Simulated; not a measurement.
## Si₄Sn (I4_1/a) at 2 levels of theory

One geometry, relaxed with PBE; plane waves with PAW potentials, scalar-relativistic. No spin polarisation. Gaps are the least over mesh and band path; pressure is positive in compression.

```
Si Sn
1.0
    -4.49553    4.49553    2.85341
     4.49553   -4.49553    2.85341
     4.49553    4.49553   -2.85341
Si Sn
8 2
Direct
  0.16671 0.06598 0.68605
  0.58329 0.18402 0.81395
  0.23066 0.41671 0.60073
  0.93402 0.62007 0.10073
  0.81598 0.62993 0.39927
  0.37007 0.76934 0.18605
  0.37993 0.48066 0.31395
  0.51934 0.83329 0.89927
  0.75000 0.25000 0.50000
  0.00000 0.00000 0.00000
```

| level | cutoff (eV) | k mesh | gap (eV) | pressure (GPa) |
| --- | --- | --- | --- | --- |
| PBE | 420 | 6×6×6 | 0.65 | 0.0 |

Question: What comes out on the same cell with r2SCAN?

Answer:
```
 level  cutoff (eV)  k mesh  gap (eV)  pressure (GPa)
r2SCAN          500   6×6×6      0.83            -1.4
```

It was reached by relaxing an invented guess, and it needn't be the stable form of this composition.

Wall time of the runs with 10 atoms in the input, where recorded: PBE cell relaxation (2 runs), 1.9 to 3.2 min each; PBE single point, 9.4 min; r2SCAN single point, 10 min. They ran on one thread of Intel Xeon at 2.5 GHz (Skylake/Cascade Lake). Each time covers all that its run computed. The hosts were shared, and the program was a development build.
